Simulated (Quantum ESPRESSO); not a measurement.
## KF (Carobbiite): from the cell to the phonon bands

Wanted: phonon bands, density of states and zone-centre response of KF (Carobbiite).

Program: Quantum ESPRESSO 7.5. Level of theory: DFT LDA, scalar-relativistic, plane waves, PseudoDojo norm-conserving pseudopotentials. Results are calculated unless marked as measured.

**1. Set-up**

The structure is cubic, space group Fm-3m (No. 225). Conventional cell: a = 5.344 Å, b = 5.344 Å, c = 5.344 Å, α = 90.00°, β = 90.00°, γ = 90.00°. Nearest to K lie 6 F at 2.67 Å. Nearest to F lie 6 K at 2.67 Å. Farther neighbours and most contacts between anions are not listed.

**2. A first look**

A cheap run with smearing and empty bands tells whether the crystal has a gap, which decides between fixed occupations and smearing later on.

Contents of probe.in:

```
&CONTROL
  calculation = 'scf'
  prefix      = 'x'
  outdir      = './tmp'
  pseudo_dir  = './pseudo'
  tprnfor     = .true.
  tstress     = .true.
  verbosity   = 'high'
/
&SYSTEM
  ibrav       = 2
  celldm(1)   = 10.09812949
  nat         = 2
  ntyp        = 2
  ecutwfc     = 92.0
  occupations = 'smearing'
  smearing    = 'gaussian'
  degauss     = 0.01
/
&ELECTRONS
  conv_thr         = 1.0d-07
  mixing_beta      = 0.7
  electron_maxstep = 100
/
ATOMIC_SPECIES
 K      39.0983  K.upf
 F      18.9984  F.upf
ATOMIC_POSITIONS crystal
 K      0.000000000   0.000000000   0.000000000
 F      0.500000000   0.500000000   0.500000000
K_POINTS automatic
 6 6 6 0 0 0
```

The run is started by

```bash
$ OMP_NUM_THREADS=1 mpirun -n 4 pw.x -nk 4 -in probe.in > probe.out
```

Output:

```text
[banners, grids, parts of the stress and lines that vanish by symmetry left out]
Program PWSCF v.7.5
     bravais-lattice index     =            2
     lattice parameter (alat)  =      10.0981  a.u.
[...]
kinetic-energy cutoff     =      92.0000  Ry
     charge density cutoff     =     368.0000  Ry
     scf convergence threshold =      1.0E-07
[...]
Exchange-correlation= SLA  PW   NOGX NOGC
                           (   1   4   0   0   0   0   0)
[...]
48 Sym. Ops., with inversion, found
[...]
(     0          1          0      )
                  (     0          0          1      )
[...]
(  0.0000000  1.0000000  0.0000000 )
                  (  0.0000000  0.0000000  1.0000000 )
[...]
(     1          0         -1      )
                  (     0          0         -1      )
[...]
(  0.0000000 -1.0000000  0.0000000 )
[...]
(     0          1         -1      )
                  (     0          1          0      )
[...]
( -1.0000000  0.0000000  0.0000000 )
                  (  0.0000000  1.0000000  0.0000000 )
[...]
number of k points=    16  Gaussian smearing, width (Ry)=  0.0100
[...]
End of self-consistent calculation
[...]
the Fermi energy is     5.4869 ev
!    total energy              =    -109.22949905 Ry
[...]
convergence has been achieved in   7 iterations
[...]
atom    1 type  1   force =     0.00000000    0.00000000    0.00000000
     atom    2 type  2   force =     0.00000000    0.00000000    0.00000000
[...]
Total force =     0.000000     Total SCF correction =     0.000000
[...]
total   stress  (Ry/bohr**3)                   (kbar)     P=      -35.85
[...]
XML data file, charge density, pseudopotentials, collected wavefunctions

   JOB DONE.
```

Wall time 3 s (4 MPI ranks of Arm Neoverse V2, shared host).

Read from the output:

```
volume per atom   : 19.07 Å³
pressure          : -3.585 GPa
gap on the k-mesh : 5.820 eV
```

A gap of 5.8 eV opens on this mesh, so the crystal is taken as an insulator; the start stands at -3.6 GPa.

**3. Relaxing the cell and atoms**

The relaxation runs at a cutoff a fifth above that of the response, since stress converges more slowly with the basis than frequencies do. Forces and stress are brought to rest with tight thresholds.

Contents of relax.in:

```
&CONTROL
  calculation   = 'vc-relax'
  prefix        = 'x'
  outdir        = './tmp'
  pseudo_dir    = './pseudo'
  tprnfor       = .true.
  tstress       = .true.
  forc_conv_thr = 2.0d-05
  etot_conv_thr = 1.0d-07
  nstep         = 40
/
&SYSTEM
  ibrav       = 2
  celldm(1)   = 10.09812949
  nat         = 2
  ntyp        = 2
  ecutwfc     = 110
  occupations = 'fixed'
  nbnd        = 10
/
&ELECTRONS
  conv_thr         = 1.0d-11
  mixing_beta      = 0.7
  electron_maxstep = 100
/
&IONS
/
&CELL
  press_conv_thr = 0.2
/
ATOMIC_SPECIES
 K      39.0983  K.upf
 F      18.9984  F.upf
ATOMIC_POSITIONS crystal
 K      0.000000000   0.000000000   0.000000000
 F      0.500000000   0.500000000   0.500000000
K_POINTS automatic
 8 8 8 0 0 0
```

The run is started by

```bash
$ OMP_NUM_THREADS=1 mpirun -n 4 pw.x -nk 4 -in relax.in > relax.out
```

Output:

```text
[banners, grids, parts of the stress and lines that vanish by symmetry left out]
[banner, memory and clock lines left out]
Program PWSCF v.7.5

[...]
kinetic-energy cutoff     =     110.0000  Ry
     charge density cutoff     =     440.0000  Ry
     scf convergence threshold =      1.0E-11
[...]
energy convergence thresh.=      1.0E-07
     force convergence thresh. =      2.0E-05
     press convergence thresh. =      2.0E-01
     Exchange-correlation= SLA  PW   NOGX NOGC
                           (   1   4   0   0   0   0   0)
[...]
48 Sym. Ops., with inversion, found
[...]
number of k points=    29
[...]
End of self-consistent calculation
[...]
highest occupied, lowest unoccupied level (ev):     1.0873    6.9077
!    total energy              =    -109.22952176 Ry
[...]
convergence has been achieved in  11 iterations
[...]
atom    1 type  1   force =     0.00000000    0.00000000   -0.00000000
     atom    2 type  2   force =    -0.00000000   -0.00000000    0.00000000
     Total force =     0.000000     Total SCF correction =     0.000000
[...]
total   stress  (Ry/bohr**3)                   (kbar)     P=      -35.68
[...]
number of bfgs steps    =   0
[...]
CELL_PARAMETERS (alat= 10.09812949)
[...]
ATOMIC_POSITIONS (crystal)
K               -0.0000000000       -0.0000000000        0.0000000000
F                0.5000000000        0.5000000000        0.5000000000
[...]
New effective cutoffs (rho, wfc):  443.62  111.34
[...]
End of self-consistent calculation
[...]
highest occupied, lowest unoccupied level (ev):     1.2160    7.1300
!    total energy              =    -109.23057687 Ry
[...]
convergence has been achieved in   7 iterations
[...]
atom    1 type  1   force =     0.00000000    0.00000000    0.00000000
     atom    2 type  2   force =    -0.00000000    0.00000000    0.00000000
     Total force =     0.000000     Total SCF correction =     0.000000
[...]
total   stress  (Ry/bohr**3)                   (kbar)     P=      -30.91
[...]
number of bfgs steps    =   1
[...]
WARNING: bfgs curvature condition failed, Theta= 0.935
[...]
CELL_PARAMETERS (alat= 10.09812949)
[...]
ATOMIC_POSITIONS (crystal)
K               -0.0000000000        0.0000000000       -0.0000000000
F                0.5000000000        0.5000000000        0.5000000000
[...]
New effective cutoffs (rho, wfc):  451.85  113.41
[...]
End of self-consistent calculation
[...]
highest occupied, lowest unoccupied level (ev):     1.4169    7.4765
!    total energy              =    -109.23183610 Ry
[...]
convergence has been achieved in   9 iterations
[...]
atom    1 type  1   force =     0.00000000    0.00000000    0.00000000
     atom    2 type  2   force =    -0.00000000   -0.00000000   -0.00000000
     Total force =     0.000000     Total SCF correction =     0.000000
[...]
total   stress  (Ry/bohr**3)                   (kbar)     P=      -22.72
[...]
number of bfgs steps    =   2
[...]
CELL_PARAMETERS (alat= 10.09812949)
[...]
ATOMIC_POSITIONS (crystal)
[...]
New effective cutoffs (rho, wfc):  464.63  116.62
[...]
End of self-consistent calculation
[...]
total   stress  (Ry/bohr**3)                   (kbar)     P=       -7.69
[...]
number of bfgs steps    =   3
[...]
CELL_PARAMETERS (alat= 10.09812949)
[...]
ATOMIC_POSITIONS (crystal)
[...]
New effective cutoffs (rho, wfc):  471.10  118.24
[...]
End of self-consistent calculation
[...]
highest occupied, lowest unoccupied level (ev):     1.9025    8.3126
!    total energy              =    -109.23301241 Ry
[...]
convergence has been achieved in   9 iterations
[...]
atom    1 type  1   force =    -0.00000000   -0.00000000    0.00000000
     atom    2 type  2   force =     0.00000000    0.00000000   -0.00000000
     Total force =     0.000000     Total SCF correction =     0.000000
[...]
total   stress  (Ry/bohr**3)                   (kbar)     P=        1.06
[...]
number of bfgs steps    =   4
[...]
CELL_PARAMETERS (alat= 10.09812949)
[...]
ATOMIC_POSITIONS (crystal)
[...]
New effective cutoffs (rho, wfc):  470.32  118.05
[...]
End of self-consistent calculation
[...]
highest occupied, lowest unoccupied level (ev):     1.8823    8.2779
!    total energy              =    -109.23301441 Ry
[...]
convergence has been achieved in   8 iterations
[...]
atom    1 type  1   force =    -0.00000000   -0.00000000    0.00000000
     atom    2 type  2   force =     0.00000000    0.00000000    0.00000000
     Total force =     0.000000     Total SCF correction =     0.000000
[...]
total   stress  (Ry/bohr**3)                   (kbar)     P=       -0.04
[...]
number of bfgs steps    =   5
[...]
small trust_radius: resetting bfgs history
[...]
CELL_PARAMETERS (alat= 10.09812949)
[...]
ATOMIC_POSITIONS (crystal)
[...]
New effective cutoffs (rho, wfc):  470.33  118.05
[...]
End of self-consistent calculation
[...]
highest occupied, lowest unoccupied level (ev):     1.8825    8.2782
!    total energy              =    -109.23301441 Ry
[...]
convergence has been achieved in   3 iterations
[...]
atom    1 type  1   force =     0.00000000    0.00000000   -0.00000000
     atom    2 type  2   force =     0.00000000   -0.00000000    0.00000000
     Total force =     0.000000     Total SCF correction =     0.000000
[...]
total   stress  (Ry/bohr**3)                   (kbar)     P=       -0.03
[...]
bfgs converged in   7 scf cycles and   6 bfgs steps
[...]
End of BFGS Geometry Optimization
     Final enthalpy           =    -109.2330144083 Ry
     File ./tmp/x.bfgs deleted, as requested
[...]
CELL_PARAMETERS (alat= 10.09812949)
[...]
ATOMIC_POSITIONS (crystal)
K                0.0000000000        0.0000000000       -0.0000000000
F                0.5000000000        0.5000000000        0.5000000000
[...]
Final scf calculation at the relaxed structure.
[...]
kinetic-energy cutoff     =     110.0000  Ry
     charge density cutoff     =     440.0000  Ry
     scf convergence threshold =      1.0E-13
[...]
press convergence thresh. =      2.0E-01
     Exchange-correlation= SLA  PW   NOGX NOGC
                           (   1   4   0   0   0   0   0)
[...]
48 Sym. Ops., with inversion, found
[...]
number of k points=    29
[...]
c_bands:  1 eigenvalues not converged
     c_bands:  1 eigenvalues not converged
[...]
End of self-consistent calculation
[...]
highest occupied, lowest unoccupied level (ev):     1.8825    8.2782
!    total energy              =    -109.23301161 Ry
[...]
convergence has been achieved in  12 iterations
[...]
atom    1 type  1   force =    -0.00000000   -0.00000000    0.00000000
     atom    2 type  2   force =     0.00000000   -0.00000000   -0.00000000
     Total force =     0.000000     Total SCF correction =     0.000000
[...]
total   stress  (Ry/bohr**3)                   (kbar)     P=       -0.01
[...]
XML data file, charge density, pseudopotentials, collected wavefunctions
```

Elapsed: 41 s, on 4 MPI ranks.

Relaxation path:

| step | energy less that of the first step (eV) | largest force (eV/Å) | pressure (GPa) | volume (Å³) |
| --- | --- | --- | --- | --- |
| 1 | 0.0000 | 0.0000 | -3.57 | 38.15 |
| 2 | -0.0144 | 0.0000 | -3.09 | 37.46 |
| 3 | -0.0315 | 0.0000 | -2.27 | 36.44 |
| 4 | -0.0460 | 0.0000 | -0.77 | 34.95 |
| 5 | -0.0475 | 0.0000 | 0.11 | 34.23 |
| 6 | -0.0475 | 0.0000 | 0.00 | 34.31 |
| 7 | -0.0475 | 0.0000 | 0.00 | 34.31 |
| 8 | -0.0475 | 0.0000 | 0.00 | 34.31 |

| conventional cell, symmetrised | before | after | change |
| --- | --- | --- | --- |
| a (Å) | 5.344 | 5.158 | -3.5 % |
| b (Å) | 5.344 | 5.158 | -3.5 % |
| c (Å) | 5.344 | 5.158 | -3.5 % |
| volume (Å³/atom) | 19.07 | 17.16 | -10.1 % |

Final coordinates:

```
K F
1.0
    -2.57913    0.00000    2.57913
     0.00000    2.57913    2.57913
    -2.57913    2.57913    0.00000
K F
1 1
Direct
  0.00000 0.00000 0.00000
  0.50000 0.50000 0.50000
```

The last row of the table of steps is pw.x's closing run on a basis chosen anew for the final cell, so its energy can jump.

This step gave:

```yaml
volume_per_atom: 17.16 Å³
pressure: -0.001 GPa
gap_on_the_k_mesh: 6.396 eV
```

The volume changes by -10.1 % from the cell with which this run began.

**4. Ground state**

The response is built on this ground state, so it is converged far tighter than an energy would need. With a gap, occupations are fixed, which also allows the response to an electric field.

Contents of scf.in:

```
&CONTROL
  calculation = 'scf'
  prefix      = 'x'
  outdir      = './tmp'
  pseudo_dir  = './pseudo'
  tprnfor     = .true.
  tstress     = .true.
/
&SYSTEM
  ibrav       = 2
  celldm(1)   = 9.74770557
  nat         = 2
  ntyp        = 2
  ecutwfc     = 92.0
  occupations = 'fixed'
  nbnd        = 10
/
&ELECTRONS
  conv_thr         = 1.0d-12
  mixing_beta      = 0.7
  electron_maxstep = 100
/
ATOMIC_SPECIES
 K      39.0983  K.upf
 F      18.9984  F.upf
ATOMIC_POSITIONS crystal
 K      0.000000000   0.000000000   0.000000000
 F      0.500000000   0.500000000   0.500000000
K_POINTS automatic
 8 8 8 0 0 0
```

The run is started by

```bash
$ OMP_NUM_THREADS=1 mpirun -n 4 pw.x -nk 4 -in scf.in > scf.out
```

Output:

```text
[banners, grids, parts of the stress and lines that vanish by symmetry left out]
[banner, memory and clock lines left out]
Program PWSCF v.7.5

[...]
kinetic-energy cutoff     =      92.0000  Ry
     charge density cutoff     =     368.0000  Ry
     scf convergence threshold =      1.0E-12
[...]
Exchange-correlation= SLA  PW   NOGX NOGC
                           (   1   4   0   0   0   0   0)
[...]
48 Sym. Ops., with inversion, found
[...]
number of k points=    29
[...]
End of self-consistent calculation
[...]
highest occupied, lowest unoccupied level (ev):     1.8825    8.2782
!    total energy              =    -109.23298898 Ry
[...]
convergence has been achieved in  12 iterations
[...]
atom    1 type  1   force =    -0.00000000   -0.00000000    0.00000000
     atom    2 type  2   force =     0.00000000    0.00000000    0.00000000
     Total force =     0.000000     Total SCF correction =     0.000000
[...]
total   stress  (Ry/bohr**3)                   (kbar)     P=       -0.07
[...]
XML data file, charge density, pseudopotentials, collected wavefunctions
```

It took 6.4 s on 4 MPI ranks; 25 s of CPU time.

Numbers from this step:

```yaml
pressure: -0.007000 GPa
```

The cell stands at -0.0070 GPa, close enough for phonons.

(Continued in part 2 of 5.)

[Host names and launcher messages were left out of these logs when they were recorded.]

[Logs are printed without paths, hosts, clocks, repeated set-up lines and the standing remarks that a program may print on its own settings, such as how far it seeks lower states.]

[Hosts, paths, dates, database ids (printed as entryN), source tags and the programs' standing remarks are cut or masked in the printed files.]
